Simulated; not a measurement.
## Equation of state of cadmium, diamond

Theory: DFT, BLYP, plane waves (420 eV) with PAW, scalar-relativistic. (PAW data from PBE, frozen cores regenerated.)

The cell is scaled uniformly from the relaxed one, with fractional coordinates and shape fixed. Energies are extrapolated to zero smearing, pressures are those at the given smearing. Magnetic state: spin not included.

| V (Å³/atom) | E − E₀ (meV/atom) | P (GPa) |
| --- | --- | --- |
| 38.976 | 15.6 | 1.12 |
| 40.748 | 6.4 | 0.60 |
| 42.520 | 1.6 | 0.24 |
| 44.291 | 0.0 | -0.03 |
| 46.063 | 1.1 | -0.24 |
| 47.835 | 4.5 | -0.40 |
| 49.606 | 9.4 | -0.49 |

(1) Fit a third-order Birch-Murnaghan equation.

## Answers

(1) V₀ = 44.35 Å³/atom, B₀ = 6.0 GPa, B₀′ = 4.7.

Time and hardware: 7 timed runs behind this (BLYP equation of state) took 1.1 to 1.2 s of wall time each (median 1.2 s), on 2 threads of Intel Xeon Platinum 8488C (Sapphire Rapids). Shared hosts; development build.
